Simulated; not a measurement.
## Pressure against volume: SiRu

```
Ru Si
1.0
     0.00000    2.44293    2.44293
     2.44293    0.00000    2.44293
     2.44293    2.44293    0.00000
Ru Si
1 1
Direct
  0.00000 0.00000 0.00000
  0.50000 0.50000 0.50000
```

Conventional cell: a = 4.886 Å, b = 4.886 Å, c = 4.886 Å, α = 90.00°, β = 90.00°, γ = 90.00°. Ru (atom 1) is surrounded by 6 Si at 2.44 Å. Around Si (atom 2) lie 6 Ru at 2.44 Å.

The cell was built from the rocksalt type and relaxed in the same program, and has space group Fm-3m; it needn't be a known or the stable phase.

All numbers are computed: DFT, PBE, all-electron LAPW, scalar-relativistic; DFT, PBE, PAW with the program's default frozen-core files, scalar-relativistic.

For LAPW: a Γ-centred 12×12×12 k mesh, Fermi–Dirac smearing of 0.08 eV, basis error target 1 meV/atom, no spin polarisation. PAW takes a cutoff of 420 eV at this cell. The runs share mesh, smearing and spin set-up. Plane-wave (PAW) pressures include the program's estimate of the Pulay term.

The cell above is scaled evenly, with fractional coordinates and shape held.

| V/V(cell) | V (Å³/atom) | P, LAPW (GPa) | P, PAW (GPa) |
| --- | --- | --- | --- |
| 0.9405 | 13.712 | 13.08 | 13.09 |
| 0.9800 | 14.288 | 3.94 | 3.94 |
| 1.0000 | 14.579 | 0.02 | 0.01 |
| 1.0200 | 14.871 | -3.50 | -3.51 |
| 1.0600 | 15.454 | ? | ? |

Problem. Fill in the row V/V(cell) = 1.0600.

Solution. P, LAPW (GPa) = -9.48, P, PAW (GPa) = -9.49.

Problem. What do Birch–Murnaghan fits to the pressures give?

Solution. LAPW: V0 = 14.58 Å³/atom, B0 = 186 GPa, B0′ = 4.5; PAW: V0 = 14.58 Å³/atom, B0 = 186 GPa, B0′ = 4.5.

PAW's V0 lies 0.00 % from the all-electron value and its B0 0.1 %. Symmetry fixes shape and coordinates here, so this is the relaxed modulus.

Cost: 10 timed runs behind this (inputs of 2 atoms) needed 2.4 to 18 s of wall time each (median 11 s), on one thread (processor not recorded). The program was a development build.
